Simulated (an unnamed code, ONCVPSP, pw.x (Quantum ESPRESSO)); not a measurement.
**carbon: does the ONCV potential hold in the solid?**

carbon, optimised norm-conserving Vanderbilt (ONCV), made with ONCVPSP 4.0.1.1 (patched build) (PBE, scalar-relativistic). Core [He], reference 2s1 2p3. Waves: 2s: rc 0.90 bohr, ncon 4, nbas 8, qcut 7.7 1/bohr, 2 projectors, debl 2.7 Ha; 2p: rc 3.25 bohr, ncon 4, nbas 7, qcut 4.7 1/bohr, 3 projectors, debl 1.7 Ha; d scattering state at 0.21 Ha: rc 2.50 bohr, ncon 4, nbas 7, qcut 4 1/bohr, 2 projectors, debl 3.3 Ha. Local part: polynomial inside 0.70 bohr (lpopt 5, dvloc0 0 Ha). Core correction: Teter function fitted to the true core (icmod 2), fcfact 0.7.

Atomic tests: cutoffs needed: 20 Ha and 64 Ha (the cutoffs (Ha) at which the residual kinetic energy of the hardest occupied pseudo-wave falls to 1 and 0.1 mHa per electron); ghost test: no bound ghost flagged; GHOST(+) flagged for s at 277.9 eV, p at 535.0 eV; largest excitation error: +4082 meV (all-electron minus pseudo) for 2s1 2p0, out of 4 test configurations.

Crystal test: bcc C in pw.x 7.5, no spin, 18³ k-points, Fermi–Dirac smearing 0.01 Ry, cutoffs 150/600 Ry. The reference is all-electron LAPW (unnamed code) with the same functional, mesh and smearing; V0 and B0 come from Birch–Murnaghan fits to the pressures at five volumes. Errors are pseudo minus all-electron; Δ is the rms difference of the E(V) curves that follow from these fits, minima aligned, over ±6 % about the mean V0. Mesh and smearing are coarse, so the numbers serve the comparison and aren't converged zero-temperature values; the lattice is a test structure that the element need not adopt.

All-electron: a0 = 2.375 Å (V0 = 6.70 Å³/atom), B0 = 182.8 GPa.

Task: How far does the potential miss the all-electron equation of state?

Result: mean pressure error (GPa): -25.20. The pressure does not cross zero within the volumes sampled, so no fit is given. The largest radius (3.25 bohr) exceeds half the bond length (1.93 bohr), so the spheres overlap, which is one possible source of error among others. This is a poor potential for the solid.

| V (Å³/atom) | P all-electron (GPa) | P pseudo (GPa) |
| --- | --- | --- |
| 6.226 | 15.56 | -19.56 |
| 6.390 | 9.46 | -20.00 |
| 6.554 | 4.10 | -20.45 |
| 6.718 | -0.60 | -20.88 |
| 6.882 | -4.71 | -21.30 |

Task: At the middle volume, how do free energy and pressure move when the wave cutoff is lowered (ecutrho kept at four times it)?

Result:

```
cutoff (Ry)  shift of F (meV/atom)  shift of P (GPa)
         68                   +3.1             +0.01
         90                   +1.8             +0.00
        120                   +1.0             +0.02
```

Input at the middle volume:

```
&control
  calculation='scf', prefix='x', pseudo_dir='./', outdir='./tmp', tstress=.true., disk_io='none'
/
&system
  ibrav=0, nat=1, ntyp=1, ecutwfc=150, ecutrho=600, nbnd=9,
  occupations='smearing', smearing='fd', degauss=0.01
/
&electrons
  conv_thr=1e-09, mixing_beta=0.4, electron_maxstep=70
/
ATOMIC_SPECIES
C 1.0 C.UPF
CELL_PARAMETERS angstrom
  -1.17891406 1.17891406 1.17891406
  1.17891406 -1.17891406 1.17891406
  1.17891406 1.17891406 -1.17891406
ATOMIC_POSITIONS crystal
C 0.0000 0.0000 0.0000
K_POINTS automatic
18 18 18 0 0 0
```

```bash
pw.x < C.scf.in > C.scf.out
```

Lines of the output:

```
Message from routine setup:
     using ibrav=0 with symmetry is DISCOURAGED, use correct ibrav instead
     lattice parameter (alat)  =       3.8587  a.u.
     unit-cell volume          =      44.2286 (a.u.)^3
     number of electrons       =         4.00
     number of Kohn-Sham states=            9
     kinetic-energy cutoff     =     150.0000  Ry
     charge density cutoff     =     600.0000  Ry
     scf convergence threshold =      1.0E-09
     Exchange-correlation= PBE
     number of k points=   195  Fermi-Dirac smearing, width (Ry)=  0.0100
     iteration #  1     ecut=   150.00 Ry     beta= 0.40
     total energy              =     -11.49158934 Ry
     estimated scf accuracy    <       0.00097335 Ry
     iteration #  2     ecut=   150.00 Ry     beta= 0.40
     total energy              =     -11.49174268 Ry
     estimated scf accuracy    <       0.00032879 Ry
     iteration #  3     ecut=   150.00 Ry     beta= 0.40
     total energy              =     -11.49176190 Ry
     estimated scf accuracy    <       0.00000397 Ry
     iteration #  4     ecut=   150.00 Ry     beta= 0.40
     total energy              =     -11.49176220 Ry
     estimated scf accuracy    <       0.00000001 Ry
     iteration #  5     ecut=   150.00 Ry     beta= 0.40
     the Fermi energy is    12.8308 ev
!    total energy              =     -11.49176221 Ry
     estimated scf accuracy    <          1.5E-10 Ry
     smearing contrib. (-TS)   =      -0.00155631 Ry
     The total energy is F=E-TS. E is the sum of the following terms:
     one-electron contribution =       5.48443584 Ry
     hartree contribution      =       0.15717642 Ry
     xc contribution           =      -4.06352440 Ry
     ewald contribution        =     -13.06829376 Ry
     convergence has been achieved in   5 iterations
          total   stress  (Ry/bohr**3)                   (kbar)     P=     -204.46
     Message from routine punch:
     Nothing written, as per user request (disk_io='none')
```

The run at the middle volume (195 k-points, 5 iterations) took about 32 s on one core of a shared host (Neoverse-N1, 64 threads, 124 GiB, load 58).
